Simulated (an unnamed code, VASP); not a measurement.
# Ge: VASP beside the unnamed code

Contents of INCAR:

```
PREC = Accurate ; ENCUT = 600
EDIFF = 1E-6 ; ISMEAR = 0
SIGMA = 0.1 ; LREAL = F
LASPH = T ; NELM = 100
ALGO = Fast ; ISIF = 3
LWAVE = F ; LCHARG = F
GGA = PE ; IBRION = 2
NSW = 90 ; EDIFFG = -0.04
```

The input KPOINTS:

```
regular mesh
0
Gamma
  4 4 4
```

File POSCAR:

```
Ge
1.0
    4.7351492461      0.0000000000      0.0000000000
    0.0000000000      4.7351492461      0.0000000000
    0.0000000000      0.0000000000      4.7351492461
Ge
4
Direct
    0.0300000000      0.0300000000      0.0300000000
    0.4700000000      0.9700000000      0.5300000000
    0.5300000000      0.4700000000      0.9700000000
    0.9700000000      0.5300000000      0.4700000000
```

Input for the unnamed code:

```yaml
crystal:
  lattice:
    - [4.7351492461, 0.0, 0.0]
    - [0.0, 4.7351492461, 0.0]
    - [0.0, 0.0, 4.7351492461]
  atoms:
    - { symbol: Ge, position: [0.03, 0.03, 0.03] }
    - { symbol: Ge, position: [0.47, 0.97, 0.53] }
    - { symbol: Ge, position: [0.53, 0.47, 0.97] }
    - { symbol: Ge, position: [0.97, 0.53, 0.47] }
basis:
  ecutwfc: 420
kpoints:
  mp_grid: { grid: [4, 4, 4] }
hamiltonian:
  xc: pbe
scf:
  occupations: { method: gaussian, width: 0.1 }
  lower_state_search: "off"
output:
  forces: true
  stress: true
  eigenvalues: true
relax:
  adjacent_minimum: "off"
  f_tol: 0.04
  max_steps: 70
  cell: { stress_tol: 0.4 }
```

Alike in both runs: task relaxation of cell and atoms; functional PBE; k mesh 4 × 4 × 4; occupations gaussian, width 0.1 eV; no spin polarisation.

```csv
,VASP,unnamed code
version,VASP 6.6.1,unnamed code
potentials or method,"VASP PAW PBE potentials, release 64 (Ge_d)","scalar-relativistic, plane waves, PAW"
plane-wave cutoff (eV),600,420
valence electrons in the cell,56,56
```

|  | VASP | unnamed code | unnamed code less VASP |
| --- | --- | --- | --- |
| gap on the k mesh at the Fermi level, each at its own relaxed structure (eV) | none | none | - |
| relaxed volume (Å³/atom) | 19.97 | 19.72 | -0.255 |
| relaxed cell length with the largest relative difference (Å) | 4.307 | 4.289 | -0.0184 |
| energy change over the relaxation (meV/atom) | -257 | -259 | -2.4 |

A gap of «none» marks a metal or a gap that the smearing closes.

Caveats: the volume moved by over 15 %.
